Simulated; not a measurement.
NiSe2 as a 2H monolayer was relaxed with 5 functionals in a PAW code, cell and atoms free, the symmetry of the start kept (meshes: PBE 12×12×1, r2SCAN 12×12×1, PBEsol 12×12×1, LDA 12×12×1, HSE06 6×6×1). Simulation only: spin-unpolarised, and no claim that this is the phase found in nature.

The r2SCAN result:
```yaml
crystal:
  lattice:
    - [3.53769, 0.00000, 0.00000]
    - [-1.76884, 3.06373, 0.00000]
    - [0.00000, 0.00000, 30.12194]
  atoms:
    - { symbol: Ni, position: [0.33333, 0.66667, 0.29879] }
    - { symbol: Se, position: [0.66667, 0.33333, 0.34055] }
    - { symbol: Se, position: [0.66667, 0.33333, 0.25702] }
```
Two periodic directions, a and b.

The sheet's in-plane cell has a = 3.538 Å, b = 3.538 Å (γ = 120.0°), and its outermost atoms lie 2.52 Å apart along the normal. Ni is surrounded by 6 Se at 2.40 Å; Se is surrounded by 3 Ni at 2.40 Å and 1 Se at 2.52 Å.

**Question.** Order the functionals by the relaxed area, smallest first.
A. HSE06
B. LDA
C. r2SCAN
D. PBE
E. PBEsol

**Answer.** B (3.28 Å²/atom), E (3.35 Å²/atom), D (3.49 Å²/atom), C (3.61 Å²/atom), A (3.72 Å²/atom).

**Question.** What lattice does PBEsol give?

**Answer.** a = 3.406 Å; the area differs by -7.3 % from r2SCAN's. Ni is surrounded by 6 Se at 2.37 Å; Se is surrounded by 3 Ni at 2.37 Å and 1 Se at 2.65 Å.

**Question.** How does the cell change with PBE?

**Answer.** a = 3.478 Å; the area differs by -3.3 % from r2SCAN's. Ni has 6 Se at 2.41 Å; Se has 3 Ni at 2.41 Å and 1 Se at 2.66 Å.

**Question.** Held at the r2SCAN cell, what mean stress do LDA and PBE find, and does its sign point to their own minimum?

**Answer.** Not in every case. LDA -2.99 N/m, and its relaxed area is -9.3 % from r2SCAN's; PBE +0.92 N/m, and its relaxed area is -3.3 % from r2SCAN's. Compression counts positive, so a positive stress asks for a larger cell. For PBE the signs differ: the stress is read with the atoms held, and they move too when that functional relaxes the cell.

The cell is metallic with PBE, r2SCAN, PBEsol, LDA, and these meshes limit the relaxed cells of a metal. A gap that a hybrid shows on its coarser mesh alone may close between the points.

The runs are scalar-relativistic, without spin-orbit coupling.

The meshes of the hybrids are coarse, so their gaps aren't converged to the digits shown.

Wall times with 3 atoms in the input: LDA single point, 7.6 s on 2 threads; PBEsol relaxation, 10 s on one NVIDIA H100 GPU, with 2 threads; LDA relaxation, 10 s on one NVIDIA H100 GPU, with 2 threads; PBE band structure, 10 s on 2 threads; PBE relaxation, 15 s on one NVIDIA H100 GPU, with 2 threads; r2SCAN relaxation, 22 s on one NVIDIA H100 GPU, with 2 threads; HSE06 relaxation, 2.8 min on one NVIDIA H100 GPU, with 2 threads. They ran on 2 threads of AMD EPYC 7R13 (Zen 3), plus one NVIDIA H100 GPU for 5 of the runs. Each time covers all that its run computed. The hosts were shared, and the program was a development build.
